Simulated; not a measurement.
Level of theory: DFT PBE, scalar-relativistic, plane waves, PAW. All cells share a 420 eV cutoff and Γ-centred k meshes spaced about 0.3 Å⁻¹ or finer (0.25 for metals, 2π included). These runs have no spin polarisation.

Temperature and zero-point effects are left out.

Compare these two cells of Cu3RhN4, each relaxed at this level.

A.

```
Cu Rh N
1.0
    -1.86851    3.14130    4.55145
     1.86851   -3.14130    4.55145
     1.86851    3.14130   -4.55145
Cu Rh N
3 1 4
Direct
  0.22658 0.22658 0.00000
  0.77342 0.77342 0.00000
  0.50000 0.50000 0.00000
  0.00000 0.50000 0.50000
  0.25458 0.16216 0.41674
  0.74542 0.83784 0.58326
  0.74542 0.16216 0.90758
  0.25458 0.83784 0.09242
```

B.

```
Cu Rh N
1.0
     4.90172    0.00000    0.00000
     0.00000    4.90172    0.00000
     0.00000    0.00000    7.54580
Cu Rh N
3 1 4
Direct
  0.00000 0.50000 0.50741
  0.50000 0.00000 0.49259
  0.50000 0.50000 0.50000
  0.00000 0.00000 0.00000
  0.38465 0.00000 0.94910
  0.61535 0.00000 0.94910
  0.00000 0.61535 0.05090
  0.00000 0.38465 0.05090
```

Problem. Which form is favoured at zero pressure, and by what margin per atom?

Solution. A is lower, by 13 meV/atom. A has space group Immm (No. 71), 13.4 Å³/atom and no gap on its mesh; B has space group P-4m2 (No. 115), 22.7 Å³/atom and no gap. Counting N atoms around Cu and Rh (those within 1.25 times the shortest such distance or 1.15 times the sum of covalent radii; a plus sign parts nearer from farther groups; the shortest distance is added where it is long for a bond; a slash parts the counts of unlike sites), A has Cu 4/4+4 from 2.7 Å, Rh 4 and B has Cu 2+2 from 3.5 Å/8+8 from 4.2 Å, Rh 4. A holds N–N pairs (shortest 1.21 Å); B holds N–N pairs as short as in free N₂ molecules (shortest 1.13 Å). Even the lower one lies +0.76 eV/atom against the reference forms of the elements (uncorrected), so neither is stable at this level. Both come from trial cells of a structure search.

The k mesh leaves some 4 meV/atom of noise in the energy of each metallic cell. No dispersion correction is applied, so the spacing and binding between layers, chains or molecules are poorly described (P-4m2), and this can change margins and order among such cells. Cells relaxed within their symmetry can be saddle points.

Timing: of two of the runs behind this (PBE cell relaxation; inputs of 8 atoms), the shorter took 7.1 min of wall time and the longer 8.4 min, on one thread of Arm Neoverse V1. Launch command: `dft run input.yaml --threads 1 --pin off --max-ram 2560MiB --backend cpu --events-out ev --progress --plain --runs-dir out`. The hosts were shared, so the times are rough. The program was a development build.
